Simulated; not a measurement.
Computed with an electronic-structure code, DFT PBE, scalar-relativistic, plane waves, PAW. Settings: cutoff 420 eV, Γ-centred meshes spaced at most about 0.3 Å⁻¹, and about 0.25 Å⁻¹ or finer for metals (2π included), Gaussian smearing. No spin polarisation in the final relaxations.

These are static total energies at zero pressure. All come from trial cells, and lower structures may exist.

Problem. Order these relaxed structures of P3C by energy, lowest first, with the energy over the lowest of them.
1.

Space group P-6m2 (No. 187). a = 2.820 Å, b = 2.820 Å, c = 7.060 Å, α = 90.00°, β = 90.00°, γ = 120.00°
| atom | site | symmetry | x | y | z |
| --- | --- | --- | --- | --- | --- |
| P | 1b | -6m2 | 0.0000 | 0.0000 | 0.5000 |
| P | 2i | 3m. | 0.6667 | 0.3333 | 0.1811 |
| C | 1a | -6m2 | 0.0000 | 0.0000 | 0.0000 |

2.

Space group P6_3/mmc (No. 194). a = 8.292 Å, b = 8.292 Å, c = 3.481 Å, α = 90.00°, β = 90.00°, γ = 120.00°
```
atom  site  symmetry       x       y       z
   P    6h       mm2  0.2463  0.4927  0.2500
   C    2d      -6m2  0.3333  0.6667  0.7500
```

3.

Space group Cmmm (No. 65). a = 2.698 Å, b = 5.965 Å, c = 7.091 Å, α = 90.00°, β = 90.00°, γ = 90.00°
```
atom  site  symmetry       x       y       z
   P    4l       mm2  0.5000  0.0000  0.8172
   P    2d       mmm  0.0000  0.0000  0.5000
   C    2a       mmm  0.0000  0.0000  0.0000
```

4.

Space group Im-3m (No. 229). a = 4.570 Å, b = 4.570 Å, c = 4.570 Å, α = 90.00°, β = 90.00°, γ = 90.00°
```
atom  site  symmetry       x       y       z
   P    6b    4/mm.m  0.5000  0.0000  0.0000
   C    2a      m-3m  0.0000  0.0000  0.0000
```

Solution. 4 (0 meV/atom), 3 (172 meV/atom), 1 (199 meV/atom), 2 (217 meV/atom). Forms: 4 Im-3m; 3 Cmmm; 1 P-6m2; 2 P6_3/mmc. Counting P atoms around C (those within 1.25 times the shortest such distance or 1.15 times the sum of covalent radii; the shortest distance is added where it exceeds 1.18 times the sum of covalent radii): cell 4 has C 6 from 2.3 Å; cell 3 has C 4; cell 1 has C 6; cell 2 has C 6. Cell 4 holds P–P bonds in all directions (shortest 2.28 Å); cell 2 holds P–P units of three or more atoms (shortest 2.16 Å) (bonds between like non-metal atoms; other contacts aren't counted). Even the lowest lies +0.90 eV/atom against the elements.

No dispersion correction is applied, so the spacing and binding between layers, chains or molecules are poorly described (Cmmm, P-6m2, P6_3/mmc), and this can change margins and order among such cells. In Im-3m, Cmmm, P-6m2 an odd number of electrons in the primitive cell allows no gap without spin; a larger cell or a magnetic state could open one. Cells relaxed within their symmetry can be saddle points. Some types were kept out of the candidates beforehand, so the set may lack a known form.

Cost: 4 of the runs behind this (PBE cell relaxation; inputs of 4 to 8 atoms) needed 18 s to 2.9 min of wall time each, on one thread of Intel Xeon at 2.7 GHz. Launch command: `dft run input.yaml --threads 1 --pin off --max-ram 2560MiB --backend cpu --events-out ev --progress --plain --runs-dir out`. The hosts were shared with other jobs. The program was a development build.
